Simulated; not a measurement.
Method: DFT PBE, scalar-relativistic, plane waves, PAW. Plane waves to 420 eV, a 12×12×4 mesh through Γ for the 8-atom cell and 0.10 eV Gaussian smearing; no spin polarisation.

The zero of energy is the elements' standard structures at the same level (O₂ as a molecule); no fitted shifts are applied.

Q: Give a relaxed trial structure of a trigonal metal with formula LaZr₄O₃, with a formation energy near −1.94 eV/atom and a density near 7.01 g/cm³, in a cell of 8 atoms.

A: LaZr₄O₃, space group P-3m1 (No. 164). Around La lie 6 O at 2.54 Å, 6 La at 3.33 Å and 6 Zr at 3.51 Å; around Zr on its first site lie 3 O at 2.32 Å and 12 Zr at 3.21–3.33 Å; Zr on its second site has 3 O at 2.31 Å, 9 Zr at 3.21–3.33 Å and 3 La at 3.51 Å; around O on a site of symmetry -3m lie 6 Zr at 2.32 Å; 1 more site not described.

```
CELL_PARAMETERS angstrom
3.32667 0.00000 0.00000
-1.66334 2.88098 0.00000
0.00000 0.00000 13.63515
ATOMIC_POSITIONS crystal
La 0.00000 0.00000 0.00000
Zr 0.33333 0.66667 0.59570
Zr 0.66667 0.33333 0.40430
Zr 0.33333 0.66667 0.21542
Zr 0.66667 0.33333 0.78458
O 0.00000 0.00000 0.50000
O 0.33333 0.66667 0.87840
O 0.66667 0.33333 0.12160
```

| Property | Result |
| --- | --- |
| Volume per atom | 16.34 Å³ |
| Density | 7.01 g/cm³ |
| Energy over the elements | −1.94 eV/atom |
| Gap on the 12×12×4 mesh of the 8-atom cell | 0 eV (a metal) |

It was reached by relaxing an invented guess, and it needn't be the stable form of this composition. Other answers may fit too; this one was computed.

An odd number of electrons in the primitive cell allows no gap without spin; a larger cell or a magnetic state could open one. A later test with randomly moved atoms came back to the same energy, though modes that don't fit the test's cell weren't probed.

Wall-clock times with 8 atoms in the input, where recorded: PBE single point, 15 s; PBE cell relaxation (2 runs), 30 to 88 s each. They ran on one thread of Intel Xeon 6975P-C (Granite Rapids). Launch command: `dft run input.yaml --threads 1 --pin off --max-ram 2560MiB --backend cpu --events-out ev --progress --plain --runs-dir out`. This isn't a like-for-like benchmark. The hosts were shared with other jobs. The program was a development build.
